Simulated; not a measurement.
**H₄BrN — core-electron binding energies**

Cell: a COD entry whose atoms were relaxed with PBE, the cell held, repeated to a supercell; a hole's nearest image is 6.9 Å away.

Space group P-43m (No. 215); a = 4.0000 Å.

```csv
site,Wyckoff,site symmetry,x,y,z
H1,4e,.3m,0.8497,0.8497,0.8497
Br17,1b,-43m,0.5000,0.5000,0.5000
N21,1a,-43m,0.0000,0.0000,0.0000
```

One atom of each set is listed; the run and its k-mesh use a cell of 24 atoms with edges of 6.93, 6.93, 6.93 Å.

All values are calculated (DFT, PBE, plane waves and PAW, scalar-relativistic, 420 eV cutoff, Γ-centred 4×4×4 k-points, fixed occupations), not measured.

Each value is a total-energy difference between the cell with one core hole and the ground state (ΔSCF), counted from the top of the valence band. The cell with the hole is spin-polarised, as the shell with the hole is left with one unpaired spin. The periodic images are corrected with the calculated ε∞ = 3.13.

Problem. What binding energies does the calculation give for Br 3d, N 1s?

Solution. 

```
 line  atom                        first shell  E_B (eV)  j = l + ½ / j = l − ½ (eV)
Br 3d    17  4 H at 2.42 Å; also 8 N at 3.46 Å      66.8                 66.4 / 67.4
 N 1s    21                      4 H at 1.04 Å     399.4                           –
```

For p, d and f shells E_B is the weighted mean of the two lines, whose splitting comes from the free atom's Dirac orbitals.

The program doubts some values: the cell is too small to check the potential alignment. Absolute PBE values can be off by an eV or more. Multiplets, satellites and widths aren't calculated.

Hardware: 1 thread of Arm Neoverse V1 (aarch64; 8 cores open to the job, memory cap 2.5 GiB, no GPU), a shared host with a load of 0.4 a core. Wall time 62 s, CPU time 62 s, peak memory 0.59 GiB.
